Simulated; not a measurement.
**TiSe (zincblende): how the settings move a single-point run**

Aim: see which settings change the result for TiSe (zincblende), by how much, and at what cost.

Program: an electronic-structure code. Level of theory: reference: DFT PBE, scalar-relativistic, plane waves, PAW. These are calculated values, not measurements.

2 further runs of the same task are left out: 1 that didn't finish, 1 set aside as unsound or not needed. Runs told in other sessions of the task aren't counted.

## 1. The system as given

The structure is cubic, space group F-43m (No. 216). Conventional cell: a = 5.815 Å, b = 5.815 Å, c = 5.815 Å, α = 90.00°, β = 90.00°, γ = 90.00°. Ti (site symmetry -43m) has 4 Se at 2.52 Å in its first shell of neighbours. Around Se (site symmetry -43m) lie 4 Ti at 2.52 Å.

Structure file:

```xyz
2
Lattice="0.0000 2.9075 2.9075 2.9075 0.0000 2.9075 2.9075 2.9075 0.0000" Properties=species:S:1:pos:R:3 pbc="T T T"
Ti    0.0000    0.0000    0.0000
Se    1.4537    1.4537    1.4537
```

## 2. The reference run

input.yaml reads:

```yaml
crystal:
  lattice:
    - [0.0, 2.9074856573, 2.9074856573]
    - [2.9074856573, 0.0, 2.9074856573]
    - [2.9074856573, 2.9074856573, 0.0]
  atoms:
    - { symbol: Ti, position: [0.0, 0.0, 0.0], spin: 1.1 }
    - { symbol: Se, position: [0.25, 0.25, 0.25] }
basis:
  ecutwfc: 420
  ecutrho_ratio: 4
kpoints:
  mp_grid: { grid: [10, 10, 10] }
hamiltonian:
  xc: pbe
scf:
  occupations: { method: gaussian, width: 0.05 }
output:
  forces: true
  stress: true
  eigenvalues: true
  populations: true
magnetization:
  spin_polarized: true
```

Command:

```console
$ dft run input.yaml --threads 2 --pin off --max-ram 2662MiB --backend cpu --events-out ev --progress --plain --runs-dir out
```

Excerpt of the output:

```text
[...]
Basis set: ecut = 420 eV, 941 PW (Γ), exchange–correlation on 60×60×60 points (8 copies of the dense FFT grid, shifted against one another)
[...]
Magnetic group: BNS 216.74 (UNI 1576), of the structure as read, at distance tolerance 3.7e-5 Å
k-points: 47 of 1000 (time reversal used)
[...]
SCF iter   1: F=—  HF=-7969.905597 eV  |F-HF|=—  |Δ(HF+E_count)|=         —  Δρ=5.21e-2 (↑5.21e-2 ↓2.04e-2)  dr2=3.06e0  dr2_m=2.05e-1  M=1.618 μB ∫|m|=1.721 μB  β_m=0.30  ethr=3.10e-3  ⟨swp⟩=5.9  Hψ=7358  notcnv=0
[...]
preconditioner: auto → Kerker (q_TF=auto, 2.484 Å⁻¹)  [metal: Δε(μ)=0.018 eV  Ē_g=7.028 eV  σ=0.050 eV  W_gap=0.19  n_scr=14 (ndim 8)  ℏωp=16.7 eV  f_vac=0.000  D(μ)=3.82/eV (n_scr^D=58)]
[...]
SCF iter   2: F=—  HF=-7970.069491 eV  |F-HF|=—  |Δ(HF+E_count)|=   1.64e-1  Δρ=2.76e-2 (↑2.76e-2 ↓1.65e-2)  dr2=1.32e0  dr2_m=3.52e-2  M=1.475 μB ∫|m|=1.572 μB  β_m=0.50  ethr=3.10e-3  ⟨swp⟩=2.0  Hψ=3019  notcnv=0  defer=51
[...]
SCF iter   3: F=—  HF=-7969.911379 eV  |F-HF|=—  |Δ(HF+E_count)|=   2.18e-2  Δρ=2.57e-3 (↑1.37e-3 ↓2.57e-3)  dr2=9.01e-4  dr2_m=1.65e-3  M=0.162 μB ∫|m|=0.170 μB  ethr=3.57e-6  ⟨swp⟩=1.0  Hψ=5752  notcnv=0
SCF iter   4: F=—  HF=-7969.979091 eV  |F-HF|=—  |Δ(HF+E_count)|=   6.77e-2  Δρ=5.83e-5 (↑5.83e-5 ↓1.84e-5)  dr2=2.38e-6  dr2_m=4.40e-7  M=1.385 μB ∫|m|=1.479 μB  ethr=3.57e-6  ⟨swp⟩=1.0  Hψ=4625  notcnv=0
[...]
SCF converged after 13 iterations
Magnetization: 1.3861 μB (14.6930 up, 13.3070 down)
[...]
Free energy (F): -7969.979092 eV
[...]
E sigma→0 (E₀):  -7969.976495 eV
[...]
Fermi energy:    9.191747 eV
[...]
  P = ⅓ Tr σ = 0.0568 GPa (0.568 kbar)
[...]
```

Wall time 17 s (2 threads of Arm Neoverse V2, shared host); peak memory 0.52 GiB.

## 3. Changed: ecutwfc 550 eV, xc revpbe, chi_scale 0.0

input.yaml reads:

```yaml
crystal:
  lattice:
    - [0.0, 2.9074856573, 2.9074856573]
    - [2.9074856573, 0.0, 2.9074856573]
    - [2.9074856573, 2.9074856573, 0.0]
  atoms:
    - { symbol: Ti, position: [0.0, 0.0, 0.0], spin: 2.0 }
    - { symbol: Se, position: [0.25, 0.25, 0.25] }
basis:
  ecutwfc: "550 eV"
  ecutrho_ratio: 4
kpoints:
  mp_grid: { grid: [10, 10, 10] }
hamiltonian:
  xc: revpbe
scf:
  occupations: { method: gaussian, width: 0.05 }
  initial_density: { chi_scale: 0.0 }
output:
  forces: true
  stress: true
  write_density: true
  write_potential: true
  elf: true
  volumetric_format: npy
magnetization:
  spin_polarized: true
```

Command:

```console
$ dft run input.yaml --threads 2 --pin off --max-ram 2662MiB --backend cpu --events-out ev --progress --plain --runs-dir out
```

Output, shortened:

```text
Warning: RAYON_NUM_THREADS=2 ignored (pool sized by the plan → 2); use --threads N
[...]
Pseudopotentials: kind: paw
Pseudopotential: Ti, paw, valence charge 12, recommended cutoff 420 eV (normal), Ti.paw
Pseudopotential: Se, paw, valence charge 16, recommended cutoff 420 eV (normal), Se.paw
Functional definition: revPBE
[...]
Crystal: 2 atoms, lattice volume = 49.157 Å³
Basis set: ecut = 550 eV, 1459 PW (Γ), exchange–correlation on 64×64×64 points (8 copies of the dense FFT grid, shifted against one another)
Bands: 19, of which v1, the nominal top of the filled ones, is band 14 counted from 1 (13 counted from 0)
Symmetry: 24 space group operations
Space group: F-43m (ITA 216), of the structure as read, at distance tolerance 3.7e-5 Å
Magnetic group: BNS 216.74 (UNI 1576), of the structure as read, at distance tolerance 3.7e-5 Å
k-points: 47 of 1000 (time reversal used)
[...]
Starting moments: Σ|m| = 2 μB on 1 of 2 sites
[...]
SCF iter   1: F=—  HF=-7977.469261 eV  |F-HF|=—  |Δ(HF+E_count)|=         —  Δρ=3.53e-2 (↑3.53e-2 ↓2.87e-2)  dr2=6.09e-1  dr2_m=3.61e-1  M=1.204 μB ∫|m|=1.278 μB  β_m=0.30  ethr=2.17e-3  ⟨swp⟩=1.0  Hψ=10204  notcnv=0
[...]
spin=Collinear: Kerker preconditioning applied to the charge; magnetization (m = ρ↑ − ρ↓) channel mixes plain (no charge-response kernel on spin).
[...]
SCF iter  13: F=-7977.426271 eV  HF=-7977.426271 eV  |F-HF|=1.76e-9  |Δ(HF+E_count)|=   2.13e-8  Δρ=9.33e-7 (↑9.33e-7 ↓9.10e-7)  dr2=2.96e-9  dr2_m=7.95e-12  M=1.445 μB ∫|m|=1.556 μB  ethr=8.68e-11  ⟨swp⟩=5.7  Hψ=8326  notcnv=0
[...]
SCF converged after 13 iterations
Magnetization: 1.4449 μB (14.7225 up, 13.2775 down)
Absolute magnetization: 1.5499 μB (∫|ρ↑−ρ↓|, with the PAW one-centre terms)
Spin contamination: 0.0117 ħ² per cell (⟨S²⟩ above its minimum at these occupations)
Per-site moments (μB) at R_I (Å): [(1.0819270801956165, 1.0386570316487873), (-0.04039552032149144, 1.0386570316487873)]
Free energy (F): -7977.426271 eV
[...]
E sigma→0 (E₀):  -7977.423867 eV
Entropy (-TS):   -0.004806 eV (-2.403 meV/atom)
Fermi energy:    9.280099 eV
[...]
--- Forces (eV/Å), atoms counted from 1 ---
  atom   1  Ti     0.00000000    -0.00000000    -0.00000000
  atom   2  Se    -0.00000000     0.00000000     0.00000000
[...]
--- Stress (GPa, compression-positive) ---
        1.752196       0.000000      -0.000000
        0.000000       1.752196       0.000000
       -0.000000       0.000000       1.752196
  P = ⅓ Tr σ = 1.7522 GPa (17.522 kbar)
--- Band table (eV; the first three rows and the last of 94) ---
  k-point 0 ↑: bands = ["-48.5926", "-39.1131", "-39.1131", "-39.1131", "-39.1046", "-39.1046", "-24.8560", "-24.8560", "-24.8560", "-5.1428", "5.2329", "5.2329", "5.2329", "9.0383", "9.0383", "10.0705", "12.3823", "12.3823", "12.3823"]
[...]
```

Wall time 11 s (2 threads of Arm Neoverse V2, shared host); peak memory 0.45 GiB.

After a change of functional the difference of the totals has no physical meaning; the pressure goes from 0.1 to 1.8 GPa and the absolute moment goes from 1.47 to 1.55 μB. The cutoff changed too.

## 4. Changing settings: ecutwfc 33.1 Ry, occupations.method fermi_dirac, occupations.width 0.025, eigensolver.kind davidson

input.yaml reads:

```yaml
crystal:
  lattice:
    - [0.0, 2.9074856573, 2.9074856573]
    - [2.9074856573, 0.0, 2.9074856573]
    - [2.9074856573, 2.9074856573, 0.0]
  atoms:
    - { symbol: Ti, position: [0.0, 0.0, 0.0], spin: 2.0 }
    - { symbol: Se, position: [0.25, 0.25, 0.25] }
basis:
  ecutwfc: "33.1 Ry"
  ecutrho_ratio: 4
kpoints:
  mp_grid: { grid: [10, 10, 10] }
hamiltonian:
  xc: pbe
scf:
  occupations: { method: fermi_dirac, width: 0.025 }
  eigensolver: { kind: davidson }
output:
  forces: true
  stress: true
magnetization:
  spin_polarized: true
```

Command:

```console
$ dft run input.yaml --threads 2 --pin off --max-ram 2662MiB --backend cpu --events-out ev --progress --plain --runs-dir out
```

Output, shortened:

```text
Warning: RAYON_NUM_THREADS=2 ignored (pool sized by the plan → 2); use --threads N
[...]
[... 3 set-up lines as earlier in the session ...]
Functional definition: PBE
[...]
Crystal: 2 atoms, lattice volume = 49.157 Å³
Basis set: ecut = 450.3484423711014 eV, 1067 PW (Γ), exchange–correlation on 60×60×60 points (8 copies of the dense FFT grid, shifted against one another)
Bands: 19, of which v1, the nominal top of the filled ones, is band 14 counted from 1 (13 counted from 0)
[... 2 set-up lines as earlier in the session ...]
Magnetic group: BNS 216.74 (UNI 1576), of the structure as read, at distance tolerance 3.7e-5 Å
k-points: 47 of 1000 (time reversal used)
[...]
SCF converged after 13 iterations
Magnetization: 1.3787 μB (14.6894 up, 13.3106 down)
Absolute magnetization: 1.4664 μB (∫|ρ↑−ρ↓|, with the PAW one-centre terms)
Spin contamination: 0.0105 ħ² per cell (⟨S²⟩ above its minimum at these occupations)
Per-site moments (μB) at R_I (Å): [(1.0333285388520528, 1.0386570316487873), (-0.03228249605234047, 1.0386570316487873)]
Free energy (F): -7969.981170 eV
[...]
E sigma→0 (E₀):  -7969.977125 eV
Entropy (-TS):   -0.008089 eV (-4.045 meV/atom)
Fermi energy:    9.191053 eV
[...]
--- Forces (eV/Å), atoms counted from 1 ---
  atom   1  Ti     0.00000000    -0.00000000     0.00000000
  atom   2  Se    -0.00000000     0.00000000    -0.00000000
[...]
--- Stress (GPa, compression-positive) ---
        0.042978       0.000000      -0.000000
        0.000000       0.042978      -0.000000
       -0.000000       0.000000       0.042978
  P = ⅓ Tr σ = 0.0430 GPa (0.430 kbar)
```

It took 16 s on 2 threads of Arm Neoverse V2, shared host; peak memory 0.49 GiB.

Changing the cutoff, smearing and solver leaves the energy as it was (-0.3 meV/atom).

## 5. Side by side

```tsv
run	ending	energy change	pressure (GPa)	gap (eV)	abs. moment (μB)	force (eV/Å)	cycles	time
reference	converged	0	0.1	0.00	1.47	0.00	13	17 s
1: ecutwfc 550 eV, xc revpbe, chi_scale 0.0	converged	not comparable	1.8	0.00	1.55	0.00	13	11 s
2: ecutwfc 33.1 Ry, occupations.method fermi_dirac, occupations.width 0.025, eigensolver.kind davidson	converged	-0.3 meV/atom (σ→0)	0.0	0.00	1.47	0.00	13	16 s
```

Times don't compare one to one where runs were asked for different outputs or read a saved state (see the inputs); cycles may leave out searches for a lower state.

Residual by cycle in the longest SCF loop of each run; runs are numbered as in the table. The quantity is the density residual dr2, in eV.

```tsv
cycle	reference	run 1	run 2
1	3.06	0.609	3.28
2	1.32	0.334	1.49
3	0.123	0.0973	0.0745
4	0.0142	0.00998	0.00899
5	0.00489	0.00396	0.00343
6	5.2e-4	0.00111	5.1e-4
8	2.6e-5	2.1e-5	2.2e-5
9	1.4e-5	1.2e-6	5.8e-6
10	1.4e-6	3.9e-7	1.2e-6
11	1.8e-7	1.7e-7	2.7e-7
12	2.8e-8	2.4e-8	2.1e-8
13	1.6e-10	3.0e-9	4.8e-9
```

**Reading.** «ecutwfc 33.1 Ry, occupations.method fermi_dirac, occupations.width 0.025, eigensolver.kind davidson» moves the energy by -0.3 meV/atom. The pressure spans 0.0 to 1.8 GPa over the reference and the converged variants.
